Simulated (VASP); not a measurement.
Set up this calculation in VASP 6.6.1, as the native input.

```yaml
Task: single point
Functional: PBEsol
Potentials_or_basis: VASP PAW PBE potentials, release 64 (O, H, Cl)
Cutoff: 520 eV
k_mesh: 1 × 1 × 1
Occupations: fermi-dirac, width 0.05 eV
Spin: no spin polarisation
Dipole_correction: no
Further_INCAR_settings: LREAL = Auto; ALGO = Fast; EDIFF = 1e-07; NBANDS = 44
```

The structure of H13ClO6 lies in POSCAR:

```
H13ClO6
1.0
    5.6959650000      0.0000000000      0.0000000000
    0.0000000000      5.6959650000      0.0000000000
    0.0000000000      0.0000000000      5.6959650000
O H Cl
6 13 1
Direct
   -0.0599371660      0.8449490122      1.0114352880
    0.7529189523      0.2767222060      0.1061277589
    0.5996876736      0.2189093507      0.6703692877
    0.1371497191      0.2773191198      0.9231271611
    0.5087987725      0.6338697657      0.0268786764
    0.7804120987      0.5754599967      0.4539002610
    0.0078827732      0.8803951569      1.1654917121
    0.0709625147      0.7956860690      0.9085554423
    0.9315892917      0.2994049296      0.0611836625
    0.7108365308      0.1969991038     -0.0473317515
    0.6973357456      0.3322878564      0.5522505844
    0.5826580746      0.0824267705      0.5541115509
    0.1280555621      0.1490177696      0.8072381063
    0.2702088233      0.3902587182      0.9091874687
    0.6148914187      0.7492145756      0.0875883191
    0.6431921544      0.4336929739      0.0753164740
    0.9339067217      0.5924193706      0.5165937642
    0.6720020225      0.6643474811      0.5608180528
    0.4548131879      0.7094320278      0.8712834436
    0.2913641499      0.8073434440      0.6106954660
```

The cell was built by a generator and needn't be a form met in nature.

One way to write it, as run:

INCAR

```
  ALGO = Fast
  EDIFF = 1E-7
  ENCUT = 520
  GGA = PS
  ISIF = 2
  ISMEAR = -1
  LASPH = T
  LCHARG = T
  LELF = T
  LREAL = Auto
  LVHAR = T
  LWAVE = F
  NBANDS = 44
  NELM = 100
  PREC = Accurate
  SIGMA = 0.05
```

KPOINTS

```
k-points
0
Gamma
  1 1 1
```

Potentials or basis: VASP PAW PBE potentials, release 64 (O, H, Cl).

Run with:

```console
$ cat potpaw_PBE.64/O/POTCAR potpaw_PBE.64/H/POTCAR potpaw_PBE.64/Cl/POTCAR > POTCAR
$ mpirun -np 1 vasp_gam > vasp.out
```

Results of the run:

```yaml
Pressure: 0.5 GPa
Largest_force: 3.165 eV/Å
Band_gap_on_the_k_mesh: 4.78 eV, direct
```

Caveat: the PAW data sets were made with another functional, which shifts forces and pressure a little.

Run time: 15 s on 1 thread of Intel(R) Xeon(R) 6975P-C (Granite Rapids), on a shared host, peak memory 0.24 GiB.
